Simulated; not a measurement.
Method: DFT PBE, scalar-relativistic, plane waves, PAW. Settings: cutoff 420 eV, Γ-centred meshes spaced at most about 0.3 Å⁻¹, and about 0.25 Å⁻¹ or finer for metals (2π included), Gaussian smearing. No spin polarisation.

Temperature and zero-point effects are left out.

Two forms of GaSe3 were relaxed alike.

A. Space group P6_3/mmc (No. 194), hexagonal, a = 7.563 Å, c = 3.582 Å. Around Ga lie 6 Se at 2.67 Å; around Se lie 2 Ga at 2.67 Å and 4 Se at 2.99 Å.

B. Space group I4/mcm (No. 140), tetragonal, a = 6.908 Å, c = 9.896 Å. Around Ga lie 2 Se at 2.47 Å and 4 Se at 2.76 Å; Se on a site of symmetry m2m has 1 Se at 2.30 Å and 2 Ga at 2.76 Å; Se on a site of symmetry 422 has 2 Ga at 2.47 Å.

**Question.** Which form is favoured at zero pressure, and by what margin per atom?

**Answer.** A is lower, by 14 meV/atom. A has space group P6_3/mmc (No. 194), 22.2 Å³/atom and no gap on its mesh; B has space group I4/mcm (No. 140), 29.5 Å³/atom and no gap. Counting Se atoms around Ga (those within 1.25 times the shortest such distance or 1.15 times the sum of covalent radii, 1.27 where that leaves under three; a plus sign parts nearer from farther groups), A has Ga 6 and B has Ga 2+4. B holds Se–Se pairs (shortest 2.30 Å); in A the shortest Se–Se distance is 2.99 Å. The denser one is the lower, and pressure would at first widen the difference. Even the lower one lies +0.08 eV/atom against the reference forms of the elements (uncorrected), so neither is stable at this level. Both come from invented guesses. The lowest form computed isn't among them: it has space group Im-3m (No. 229), 22.1 Å³/atom and lies 153 meV/atom below the best shown.

The k mesh leaves some 4 meV/atom of noise in the energy of each metallic cell. Cells relaxed within their symmetry can be saddle points. Some types were kept out of the candidates beforehand, so the set may lack a known form.
